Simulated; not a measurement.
**Computed properties of TiS2**

```xyz
3
Lattice="0.0000 2.9964 2.9964 2.9964 0.0000 2.9964 2.9964 2.9964 0.0000" Properties=species:S:1:pos:R:3 pbc="T T T"
Ti    0.0000    0.0000    0.0000
S     1.4982    1.4982    1.4982
S     4.4946    4.4946    4.4946
```

Atoms are numbered in the order listed.

The structure comes from a relaxation in the same program, started in the fluorite type, and has space group Fm-3m. Whether it is a known phase or the ground state wasn't checked.

Levels of theory: DFT, PBE, all-electron LAPW, scalar-relativistic; DFT, PBE, PAW with the program's default frozen-core files, scalar-relativistic.

For LAPW: a Γ-centred 10×10×10 k mesh, Fermi–Dirac smearing of 0.05 eV, basis error target 1 meV/atom, no spin polarisation. PAW takes a cutoff of 420 eV at this cell. The runs share mesh, smearing and spin set-up. Values come from LAPW unless marked.

- Band gap: none at this level of theory (metallic, semimetallic, or a small gap that the functional closes)
- Pressure at this cell: 0.05 GPa
- Volume per atom: 17.94 Å³

**Question.** Predict this quantity. Bader charges (from the PAW run).

**Answer.** Ti1 +1.72, S2 -0.86 e.

**Question.** Predict this quantity. Density of states at the Fermi level (0.2 eV bin).

**Answer.** 3.05 states/eV per cell.

**Question.** Predict this quantity. Löwdin charges (with 0.15 e of the cell spilling out of the atomic basis, so their sizes and signs hang on that basis).

**Answer.** Ti1 0.88, S2 -0.37 e.

Of two timed runs behind this (inputs of 3 atoms), the shorter took 9.6 s of wall time and the longer 12 s, on one thread (processor not recorded). The program was a development build.
